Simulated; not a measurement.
How far is this InGa3P4 from the hull?

Computed with an electronic-structure code, DFT PBE, scalar-relativistic, plane waves, PAW. Settings: cutoff 420 eV, Γ-centred meshes spaced at most about 0.3 Å⁻¹ (2π included), Gaussian smearing. No spin polarisation.

Formation energies are uncorrected and refer to the elements' standard structures at the same level. The references include black phosphorus.

These are static total energies at zero pressure. The reference form of P is held partly by dispersion forces, which this level lacks.

The competitors are the elements and 7 reference phases of this chemical system (from databases or known types: GaP, In3Ga, InGa, InGa3, InGaP2, InP, InP3), relaxed at the same level; other known phases may be missing.

The candidate was reached from: In and Ga ordered on zinc blende sites.

```
In Ga P
1.0
    -2.81022    2.81022    5.61011
     2.81022   -2.81022    5.61011
     2.81022    2.81022   -5.61011
In Ga P
1 3 4
Direct
  0.50000 0.50000 0.00000
  0.75000 0.25000 0.50000
  0.00000 0.00000 0.00000
  0.25000 0.75000 0.50000
  0.10673 0.63296 0.00000
  0.36704 0.36704 0.47377
  0.63296 0.10673 0.00000
  0.89327 0.89327 0.52623
```

Problem. Where does it stand against these competitors?

Solution. Not stable. Its formation energy is -0.373 eV/atom. The lowest competing mixture at this composition is this:

| phase | space group | source | share of atoms | ΔE_f (eV/atom) |
| --- | --- | --- | --- | --- |
| GaP | F-43m (No. 216) | Materials Project | 0.7500 | -0.432 |
| InP | F-43m (No. 216) | Materials Project | 0.2500 | -0.245 |

The mixture lies at -0.385 eV/atom, and the candidate lies 12 meV/atom above it. The candidate matches no cell in the subsets of the Crystallography Open Database and the Materials Project at hand. That margin is within the range where metastable phases are often made. Whether it is a true minimum wasn't tested by phonons.
